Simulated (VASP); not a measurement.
Set up this calculation in VASP 6.6.1, as the native input.

```
Task                   : single point
Functional             : PBE
Dispersion             : D3(BJ)
Potentials or basis    : VASP PAW PBE potentials, release 64 (Ta_pv, Se, Te)
Cutoff                 : 520 eV
k mesh                 : 15 × 15 × 1
Occupations            : gaussian, width 0.1 eV
Spin                   : no spin polarisation
Dipole correction      : yes
Further INCAR settings : ALGO = Fast; EDIFF = 1e-06; NBANDS = 18
```

The structure of TaTeSe lies in POSCAR:

```
TaTeSe
1.0
    3.5219494110      0.0000000000      0.0000000000
   -1.7609747055      3.0500976607      0.0000000000
    0.0000000000      0.0000000000     32.0000000000
Ta Se Te
1 1 1
Direct
    0.0000000000      0.0000000000      0.5030042127
    0.3333333333      0.6666666667      0.5538311947
    0.6666666667      0.3333333333      0.4431645926
```

The cell was built by a generator and needn't be a form met in nature.

The input as run:

INCAR

```
SYSTEM = TaTeSe
ALGO = Fast
DIPOL = 0.5 0.5 0.500
EDIFF = 1E-6
ENCUT = 520
GGA = PE
IDIPOL = 3
ISIF = 2
ISMEAR = 0
IVDW = 12
LASPH = .TRUE.
LCHARG = .TRUE.
LDIPOL = .TRUE.
LELF = .TRUE.
LREAL = .FALSE.
LVACPOTAV = .TRUE.
LVHAR = .TRUE.
LWAVE = .FALSE.
NBANDS = 18
NELM = 80
PREC = Accurate
SIGMA = 0.1
```

KPOINTS

```
k-points
0
G
  15 15 1
  0 0 0
```

Potentials or basis: VASP PAW PBE potentials, release 64 (Ta_pv, Se, Te).

Launch:

```sh
$ cat potpaw_PBE.64/Ta_pv/POTCAR potpaw_PBE.64/Se/POTCAR potpaw_PBE.64/Te/POTCAR > POTCAR
$ mpirun -np 1 vasp_std > vasp.out
```

Results of the run:

The largest force is 0.109 eV/Å, the band gap on the k mesh is none (metal or under the smearing width) and the dispersion energy per atom is -0.345 eV. The work function of the upper face is 4.70 eV and the work function of the lower face is 4.18 eV.

Run time: 7.7 min on 1 thread of Intel(R) Xeon(R) Platinum 8488C (Sapphire Rapids), on a shared host, peak memory 0.59 GiB.
